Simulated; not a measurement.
**Is this Sr3SnO structure a true minimum?**

The cell was reached from a generator's guess, though it ends in a space group that the Crystallography Open Database lists for this formula.

All numbers below come from DFT PBE, scalar-relativistic, plane waves, PAW. Cutoff 420 eV; k points 8×8×8 on the computed 5-atom cell (Γ-centred); Gaussian smearing, width 0.10 eV; no spin polarisation.

The cell below (5 atoms, space group Pm-3m (No. 221)) is relaxed within its symmetry.

```
CELL_PARAMETERS angstrom
5.17358 0.00000 0.00000
0.00000 5.17358 0.00000
0.00000 0.00000 5.17358
ATOMIC_POSITIONS crystal
Sr 0.50000 0.50000 0.00000
Sr 0.50000 0.00000 0.50000
Sr 0.00000 0.50000 0.50000
Sn 0.00000 0.00000 0.00000
O 0.50000 0.50000 0.50000
```

For the test a repeat of it with 10 atoms (edges 5.17, 5.17, 10.35 Å) was strained at random (σ = 1.5 % a component), the atoms were moved at random (σ = 0.15 Å), and all was relaxed again on a coarse 4×4×2 mesh (in the run’s order of axes) with 0.20 eV smearing, with no symmetry imposed.

Question: Is the structure stable against such a distortion?

Answer: It returns, within 1 meV/atom of the unmoved cell on that mesh and with the same symmetry when read at 0.1 Å. No instability shows in this cell; modes of other wave vectors, which need another repeat, aren't tested.

Wall time of the runs, where recorded: PBE single point (10 atoms), 28 s; PBE cell relaxation (2 runs, 5 to 10 atoms), 78 s to 4.6 min each. They ran on one thread of Intel Xeon at 2.5 GHz (Skylake/Cascade Lake). The times give a sense of scale, and aren't a controlled comparison. The hosts were shared, and the program was a development build.
